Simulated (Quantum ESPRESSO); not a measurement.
# BP (F-43m): modes at Γ and the response to a field, part 3 of 4

Which modes does BP (F-43m) have at the zone centre?

Quantum ESPRESSO 7.5; DFT LDA, scalar-relativistic, plane waves, GBRV ultrasoft pseudopotentials.

So far. Step 6 (Modes with the sum rule): The rule moves no optical mode by more than 0.1 cm⁻¹. Step 7 (The LO-TO splitting (1 0 0)): The field moves one mode, from 821 to 828 cm⁻¹; the others stay.

### Step 9. Zone-centre response, volume × 0.94

It starts from a fresh copy of the ground state of step 8.

File ph.in:

```
phonons
&inputph
   prefix = 'x'
   outdir = './tmp'
   fildyn = 's.dyn'
   tr2_ph = 1.0d-18
   epsil = .true.
/
0.000000000000 0.000000000000 0.000000000000
```

Started as:

```sh
$ OMP_NUM_THREADS=1 mpirun -n 4 ph.x -nk 4 -in ph.in > ph.out
```

The log of the run:

```text
[banners, grids, parts of the stress and lines that vanish by symmetry left out]
[banner, memory and clock lines left out]
Program PHONON v.7.5

     ./tmp/x.save/

     IMPORTANT: XC functional enforced from input :
     Exchange-correlation= PZ
                           (   1   1   0   0   0   0   0)
     Any further DFT definition will be discarded
     Please, verify this is what you really want

     G-vector sticks info

     Reading collected, re-writing distributed wavefunctions in ./tmp/

     Number and degeneracy of irreps per q-point
       N         xq(1)         xq(2)         xq(3)   N irreps
       1   0.000000000   0.000000000   0.000000000       2
        3   3

     Calculation of q =    0.0000000   0.0000000   0.0000000

     phonons

     bravais-lattice index     =            2
     lattice parameter (alat)  =       8.3169  a.u.
     unit-cell volume          =     143.8234 (a.u.)^3
     number of atoms/cell      =            2
     number of atomic types    =            2
     kinetic-energy cut-off    =      50.0000  Ry
     charge density cut-off    =     400.0000  Ry
     convergence threshold     =      1.0E-18
     beta                      =       0.7000
     number of iterations used =            4
     Exchange-correlation= PZ
                           (   1   1   0   0   0   0   0)

     celldm(1)=    8.31693  celldm(2)=    0.00000  celldm(3)=    0.00000
     celldm(4)=    0.00000  celldm(5)=    0.00000  celldm(6)=    0.00000

     crystal axes: (cart. coord. in units of alat)
               a(1) = ( -0.5000  0.0000  0.5000 )
               a(2) = (  0.0000  0.5000  0.5000 )
               a(3) = ( -0.5000  0.5000  0.0000 )

     reciprocal axes: (cart. coord. in units 2 pi/alat)
               b(1) = ( -1.0000 -1.0000  1.0000 )
               b(2) = (  1.0000  1.0000  1.0000 )
               b(3) = ( -1.0000  1.0000 -1.0000 )

     Atoms inside the unit cell:

     Cartesian axes

     site n.  atom      mass           positions (alat units)
        1  B      10.8100   tau(    1) = (    0.00000    0.00000    0.00000  )
        2  P      30.9738   tau(    2) = (   -0.25000    0.25000    0.25000  )

     Computing dynamical matrix for
                    q = (   0.0000000   0.0000000   0.0000000 )

     25 Sym.Ops. (with q -> -q+G )

     G cutoff =  700.8526  (  19579 G-vectors)     FFT grid: ( 40, 40, 40)
     G cutoff =  350.4263  (   6855 G-vectors)  smooth grid: ( 27, 27, 27)
     number of k points=    72
                       cart. coord. in units 2pi/alat
        k(    1) = (   0.0000000   0.0000000   0.0000000), wk =   0.0011574
        k(    2) = (  -0.0833333   0.0833333  -0.0833333), wk =   0.0092593
        k(    3) = (  -0.1666667   0.1666667  -0.1666667), wk =   0.0092593
        [... further k-points left out ...]

     PseudoPot. # 1 for B  read from file:
     ./pseudo/B.upf
     Pseudo is Ultrasoft + core correction, Zval =  3.0
     Using radial grid of  781 points,  4 beta functions with:
                l(1) =   0
                l(2) =   0
                l(3) =   1
                l(4) =   1
     Q(r) pseudized with  8 coefficients,  rinner =    1.100   1.100   1.100

     PseudoPot. # 2 for P  read from file:
     ./pseudo/P.upf
     Pseudo is Ultrasoft + core correction, Zval =  5.0
     Using radial grid of  903 points,  6 beta functions with:
                l(1) =   0
                l(2) =   0
                l(3) =   1
                l(4) =   1
                l(5) =   2
                l(6) =   2
     Q(r) pseudized with  8 coefficients,  rinner =    1.300   1.300   1.300
                                                       1.300   1.300

     Mode symmetry, T_d (-43m)  point group:

     Electric field:
     Dielectric constant
     Born effective charges as d Force / d E

     Atomic displacements:
     There are    2 irreducible representations

     Representation     1      3 modes -  To be done

     Representation     2      3 modes -  To be done

     Alpha used in Ewald sum =   2.8000

     Electric Fields Calculation

      iter #   1   av.it.:   5.6
      thresh= 1.000E-02 alpha_mix =  0.700 |ddv_scf|^2 =  3.957E-08

      iter #   2   av.it.:  13.7
      thresh= 1.989E-05 alpha_mix =  0.700 |ddv_scf|^2 =  5.544E-10

      iter #   3   av.it.:  13.5
      thresh= 2.355E-06 alpha_mix =  0.700 |ddv_scf|^2 =  1.498E-11

      iter #   4   av.it.:  13.8
      thresh= 3.870E-07 alpha_mix =  0.700 |ddv_scf|^2 =  5.072E-14

      iter #   5   av.it.:  12.8
      thresh= 2.252E-08 alpha_mix =  0.700 |ddv_scf|^2 =  2.593E-15

      iter #   6   av.it.:  13.0
      thresh= 5.092E-09 alpha_mix =  0.700 |ddv_scf|^2 =  8.626E-18

      iter #   7   av.it.:  13.2
      thresh= 2.937E-10 alpha_mix =  0.700 |ddv_scf|^2 =  1.843E-19

     End of electric fields calculation

          Dielectric constant in cartesian axis

          (       9.201767750       0.000000000       0.000000000 )
          (       0.000000000       9.201767750       0.000000000 )
          (       0.000000000       0.000000000       9.201767750 )

          Effective charges (d Force / dE) in cartesian axis without acoustic sum rule applied (asr)

           atom    1  B     Mean Z*:       -0.83237
      Ex  (       -0.83237       -0.00000       -0.00000 )
      Ey  (        0.00000       -0.83237       -0.00000 )
      Ez  (       -0.00000       -0.00000       -0.83237 )
           atom    2  P     Mean Z*:        0.82800
      Ex  (        0.82800       -0.00000        0.00000 )
      Ey  (       -0.00000        0.82800       -0.00000 )
      Ez  (        0.00000       -0.00000        0.82800 )

          Effective charges Sum: Mean:       -0.00437
             -0.00437       -0.00000        0.00000
             -0.00000       -0.00437       -0.00000
              0.00000       -0.00000       -0.00437

          Effective charges (d Force / dE) in cartesian axis with asr applied:
           atom    1  B     Mean Z*:       -0.83019
      E*x (       -0.83019       -0.00000       -0.00000 )
      E*y (        0.00000       -0.83019        0.00000 )
      E*z (       -0.00000       -0.00000       -0.83019 )
           atom    2  P     Mean Z*:        0.83019
      E*x (        0.83019        0.00000        0.00000 )
      E*y (       -0.00000        0.83019       -0.00000 )
      E*z (        0.00000        0.00000        0.83019 )

     Representation #   1 modes #   1   2   3

     Self-consistent Calculation

      iter #   1   av.it.:   6.6
      thresh= 1.000E-02 alpha_mix =  0.700 |ddv_scf|^2 =  2.758E-08

      iter #   2   av.it.:  14.0
      thresh= 1.661E-05 alpha_mix =  0.700 |ddv_scf|^2 =  1.066E-09

      iter #   3   av.it.:  13.6
      thresh= 3.266E-06 alpha_mix =  0.700 |ddv_scf|^2 =  6.425E-11

      iter #   4   av.it.:  13.6
      thresh= 8.016E-07 alpha_mix =  0.700 |ddv_scf|^2 =  8.880E-14

      iter #   5   av.it.:  13.9
      thresh= 2.980E-08 alpha_mix =  0.700 |ddv_scf|^2 =  3.697E-15

      iter #   6   av.it.:  13.9
      thresh= 6.080E-09 alpha_mix =  0.700 |ddv_scf|^2 =  1.432E-17

      iter #   7   av.it.:  13.9
      thresh= 3.784E-10 alpha_mix =  0.700 |ddv_scf|^2 =  4.989E-19

     End of self-consistent calculation

     Convergence has been achieved

     Representation #   2 modes #   4   5   6

     Self-consistent Calculation

      iter #   1   av.it.:   6.0
      thresh= 1.000E-02 alpha_mix =  0.700 |ddv_scf|^2 =  3.366E-08

      iter #   2   av.it.:  13.7
      thresh= 1.835E-05 alpha_mix =  0.700 |ddv_scf|^2 =  5.453E-10

      iter #   3   av.it.:  13.4
      thresh= 2.335E-06 alpha_mix =  0.700 |ddv_scf|^2 =  4.198E-11

      iter #   4   av.it.:  12.6
      thresh= 6.479E-07 alpha_mix =  0.700 |ddv_scf|^2 =  4.812E-14

      iter #   5   av.it.:  14.3
      thresh= 2.194E-08 alpha_mix =  0.700 |ddv_scf|^2 =  1.755E-15

      iter #   6   av.it.:  14.4
      thresh= 4.189E-09 alpha_mix =  0.700 |ddv_scf|^2 =  6.677E-18

      iter #   7   av.it.:  13.8
      thresh= 2.584E-10 alpha_mix =  0.700 |ddv_scf|^2 =  3.115E-19

     End of self-consistent calculation

     Convergence has been achieved

     Number of q in the star =    1
     List of q in the star:
          1   0.000000000   0.000000000   0.000000000

          Dielectric constant in cartesian axis

          (       9.201767750       0.000000000       0.000000000 )
          (       0.000000000       9.201767750       0.000000000 )
          (       0.000000000       0.000000000       9.201767750 )

          Effective charges (d Force / dE) in cartesian axis without acoustic sum rule applied (asr)

           atom    1  B     Mean Z*:       -0.83237
      Ex  (       -0.83237       -0.00000       -0.00000 )
      Ey  (        0.00000       -0.83237       -0.00000 )
      Ez  (       -0.00000       -0.00000       -0.83237 )
           atom    2  P     Mean Z*:        0.82800
      Ex  (        0.82800       -0.00000        0.00000 )
      Ey  (       -0.00000        0.82800       -0.00000 )
      Ez  (        0.00000       -0.00000        0.82800 )

          Effective charges Sum: Mean:       -0.00437
             -0.00437       -0.00000        0.00000
             -0.00000       -0.00437       -0.00000
              0.00000       -0.00000       -0.00437

          Effective charges (d Force / dE) in cartesian axis with asr applied:
           atom    1  B     Mean Z*:       -0.83019
      E*x (       -0.83019       -0.00000       -0.00000 )
      E*y (        0.00000       -0.83019        0.00000 )
      E*z (       -0.00000       -0.00000       -0.83019 )
           atom    2  P     Mean Z*:        0.83019
      E*x (        0.83019        0.00000        0.00000 )
      E*y (       -0.00000        0.83019       -0.00000 )
      E*z (        0.00000        0.00000        0.83019 )

     Diagonalizing the dynamical matrix

     q = (    0.000000000   0.000000000   0.000000000 )

 **************************************************************************
     freq (    1) =      -0.295901 [THz] =      -9.870186 [cm-1]
     freq (    2) =      -0.295901 [THz] =      -9.870186 [cm-1]
     freq (    3) =      -0.295901 [THz] =      -9.870186 [cm-1]
     freq (    4) =      26.171107 [THz] =     872.974161 [cm-1]
     freq (    5) =      26.171107 [THz] =     872.974161 [cm-1]
     freq (    6) =      26.171107 [THz] =     872.974161 [cm-1]
 **************************************************************************

     Mode symmetry, T_d (-43m)  point group:

     freq (   1-   3) =         -9.9  [cm-1]   --> T_2  G_15 P_4   I+R
     freq (   4-   6) =        873.0  [cm-1]   --> T_2  G_15 P_4   I+R
```

Elapsed: 45 s, on 4 MPI ranks of Arm Neoverse V1, shared host.

Read from the output:

* miss of the charge sum rule: 0.004370 e
* largest acoustic frequency at the zone centre before the sum rule: -9.87 cm⁻¹
* highest optical zone-centre mode (no LO-TO term): 873.0 cm⁻¹
* lowest optical zone-centre mode: 873.0 cm⁻¹
* mean high-frequency dielectric constant: 9.202
* largest Born charge in size (third of the trace): 0.8324 e

Born charge (rows field, columns displacement), before the sum rule (e), principal values of the symmetric part by kind of site:

| atom | atoms with these values | low | middle | high | mean |
| --- | --- | --- | --- | --- | --- |
| B1 | 1 | -0.8324 | -0.8324 | -0.8324 | -0.8324 |
| P2 | 1 | 0.8280 | 0.8280 | 0.8280 | 0.8280 |

In full for P2:

```
0.8280 0.0000 0.0000
0.0000 0.8280 0.0000
0.0000 0.0000 0.8280
```

High-frequency dielectric tensor:

```
9.20 0.00 0.00
0.00 9.20 0.00
0.00 0.00 9.20
```

The highest optical mode without the LO-TO term lies at 873.0 cm⁻¹.

### Step 10. Self-consistent run for the response, volume × 0.97

File scf.in:

```
&control
   calculation = 'scf'
   prefix = 'x'
   outdir = './tmp'
   pseudo_dir = './pseudo'
   tprnfor = .true.
   tstress = .true.
/
&system
   ibrav = 2
   celldm(1) = 8.4044863
   nat = 2
   ntyp = 2
   ecutwfc = 50.0
   ecutrho = 400.0
   occupations = 'fixed'
   nbnd = 6
/
&electrons
   conv_thr = 1.0d-12
   mixing_beta = 0.7
   electron_maxstep = 100
/
ATOMIC_SPECIES
 B      10.8100  B.upf
 P      30.9738  P.upf
ATOMIC_POSITIONS crystal
 B      0.000000000   0.000000000   0.000000000
 P      0.250000000   0.250000000   0.250000000
K_POINTS automatic
 12 12 12 0 0 0
```

Started as:

```sh
$ OMP_NUM_THREADS=1 mpirun -n 4 pw.x -nk 4 -in scf.in > scf.out
```

The log of the run:

```text
[banners, grids, parts of the stress and lines that vanish by symmetry left out]
[banner, memory and clock lines left out]
Program PWSCF v.7.5

[...]
kinetic-energy cutoff     =      50.0000  Ry
     charge density cutoff     =     400.0000  Ry
     scf convergence threshold =      1.0E-12
[...]
Exchange-correlation=  SLA  PZ   NOGX NOGC
                           (   1   1   0   0   0   0   0)
[...]
24 Sym. Ops. (no inversion) found
[...]
number of k points=    72
[...]
End of self-consistent calculation
[...]
highest occupied, lowest unoccupied level (ev):     9.8475   10.9529
!    total energy              =     -22.00962557 Ry
[...]
convergence has been achieved in  15 iterations
[...]
atom    1 type  1   force =     0.00000000    0.00000000    0.00000000
     atom    2 type  2   force =    -0.00000000   -0.00000000   -0.00000000
     Total force =     0.000000     Total SCF correction =     0.000000
[...]
total   stress  (Ry/bohr**3)                   (kbar)     P=       56.72
[...]
XML data file, charge density, pseudopotentials, collected wavefunctions
```

Elapsed: 4.9 s, on 4 MPI ranks; 19 s of CPU time.

Read from the output:

| Item | Value |
| --- | --- |
| volume per atom | 11.00 Å³ |
| pressure | 5.672 GPa |
| gap on the k-mesh | 1.105 eV |

### Step 11. Linear response at Γ, volume × 0.97

It starts from a fresh copy of the ground state of step 10.

ph.in is that of step 9.

Started as:

```sh
$ OMP_NUM_THREADS=1 mpirun -n 4 ph.x -nk 4 -in ph.in > ph.out
```

The log of the run:

```text
[banners, grids, parts of the stress and lines that vanish by symmetry left out]
[banner, memory and clock lines left out]
Program PHONON v.7.5

[...]
Exchange-correlation= PZ
                           (   1   1   0   0   0   0   0)
[...]
kinetic-energy cut-off    =      50.0000  Ry
     charge density cut-off    =     400.0000  Ry
     convergence threshold     =      1.0E-18
[...]
Exchange-correlation= PZ
                           (   1   1   0   0   0   0   0)
[...]
q = (   0.0000000   0.0000000   0.0000000 )
     25 Sym.Ops. (with q -> -q+G )
     G cutoff =  715.6861  (  19987 G-vectors)     FFT grid: ( 40, 40, 40)
     G cutoff =  357.8431  (   7119 G-vectors)  smooth grid: ( 27, 27, 27)
     number of k points=    72
[...]
Mode symmetry, T_d (-43m)  point group:
[...]
Dielectric constant
[...]
End of electric fields calculation
          Dielectric constant in cartesian axis
[...]
Ey  (        0.00000       -0.72927       -0.00000 )
      Ez  (        0.00000        0.00000       -0.72927 )
           atom    2  P     Mean Z*:        0.72507
      Ex  (        0.72507       -0.00000       -0.00000 )
      Ey  (       -0.00000        0.72507        0.00000 )
      Ez  (       -0.00000       -0.00000        0.72507 )
          Effective charges Sum: Mean:       -0.00420
[...]
Effective charges (d Force / dE) in cartesian axis with asr applied:
           atom    1  B     Mean Z*:       -0.72717
[...]
atom    2  P     Mean Z*:        0.72717
[...]
q = (    0.000000000   0.000000000   0.000000000 )
[...]
freq (    1) =      -0.257946 [THz] =      -8.604159 [cm-1]
     freq (    2) =      -0.257946 [THz] =      -8.604159 [cm-1]
     freq (    3) =      -0.257946 [THz] =      -8.604159 [cm-1]
     freq (    4) =      25.365253 [THz] =     846.093752 [cm-1]
     freq (    5) =      25.365253 [THz] =     846.093752 [cm-1]
     freq (    6) =      25.365253 [THz] =     846.093752 [cm-1]
[...]
Mode symmetry, T_d (-43m)  point group:
     freq (   1-   3) =         -8.6  [cm-1]   --> T_2  G_15 P_4   I+R
     freq (   4-   6) =        846.1  [cm-1]   --> T_2  G_15 P_4   I+R
```

Run time: 45 s. Hardware: 4 MPI ranks; 3 min of CPU time.

Read from the output:

```
miss of the charge sum rule                                       : 0.004200 e
largest acoustic frequency at the zone centre before the sum rule : -8.6 cm⁻¹
highest optical zone-centre mode (no LO-TO term)                  : 846.1 cm⁻¹
lowest optical zone-centre mode                                   : 846.1 cm⁻¹
mean high-frequency dielectric constant                           : 9.205
largest Born charge in size (third of the trace)                  : 0.7293 e
```

Born charge (rows field, columns displacement), before the sum rule (e), principal values of the symmetric part by kind of site:

| atom | atoms with these values | low | middle | high | mean |
| --- | --- | --- | --- | --- | --- |
| B1 | 1 | -0.7293 | -0.7293 | -0.7293 | -0.7293 |
| P2 | 1 | 0.7251 | 0.7251 | 0.7251 | 0.7251 |

In full for P2:

```
0.7251 0.0000 0.0000
0.0000 0.7251 0.0000
0.0000 0.0000 0.7251
```

The highest optical mode without the LO-TO term lies at 846.1 cm⁻¹, -26.9 from the run before.

### Step 12. Self-consistent run for the response, volume × 1.03

scf.in: that of step 10 with these lines changed.

```diff
@@ -10,3 +10,3 @@
    ibrav = 2
-   celldm(1) = 8.4044863
+   celldm(1) = 8.57431966
    nat = 2
```

Started as:

```sh
$ OMP_NUM_THREADS=1 mpirun -n 4 pw.x -nk 4 -in scf.in > scf.out
```

The log of the run:

```text
[banners, grids, parts of the stress and lines that vanish by symmetry left out]
[banner, memory and clock lines left out]
Program PWSCF v.7.5

[...]
kinetic-energy cutoff     =      50.0000  Ry
     charge density cutoff     =     400.0000  Ry
     scf convergence threshold =      1.0E-12
[...]
Exchange-correlation=  SLA  PZ   NOGX NOGC
                           (   1   1   0   0   0   0   0)
[...]
24 Sym. Ops. (no inversion) found
[...]
number of k points=    72
[...]
End of self-consistent calculation
[...]
highest occupied, lowest unoccupied level (ev):     9.0191   10.2005
!    total energy              =     -22.00975068 Ry
[...]
convergence has been achieved in  15 iterations
[...]
atom    1 type  1   force =    -0.00000000    0.00000000   -0.00000000
     atom    2 type  2   force =     0.00000000   -0.00000000    0.00000000
     Total force =     0.000000     Total SCF correction =     0.000000
[...]
total   stress  (Ry/bohr**3)                   (kbar)     P=      -48.80
[...]
XML data file, charge density, pseudopotentials, collected wavefunctions
```

Elapsed: 5.1 s, on 4 MPI ranks; 20 s of CPU time.

Read from the output:

| Item | Value |
| --- | --- |
| volume per atom | 11.68 Å³ |
| pressure | -4.88 GPa |
| gap on the k-mesh | 1.181 eV |

(Continued in part 4 of 4.)

[Host names and launcher messages were left out of these logs when they were recorded.]

[Logs are printed without paths, hosts, clocks, repeated set-up lines and the standing remarks that a program may print on its own settings, such as how far it seeks lower states.]

[Hosts, paths, dates, database ids (printed as entryN), source tags and the programs' standing remarks are cut or masked in the printed files.]
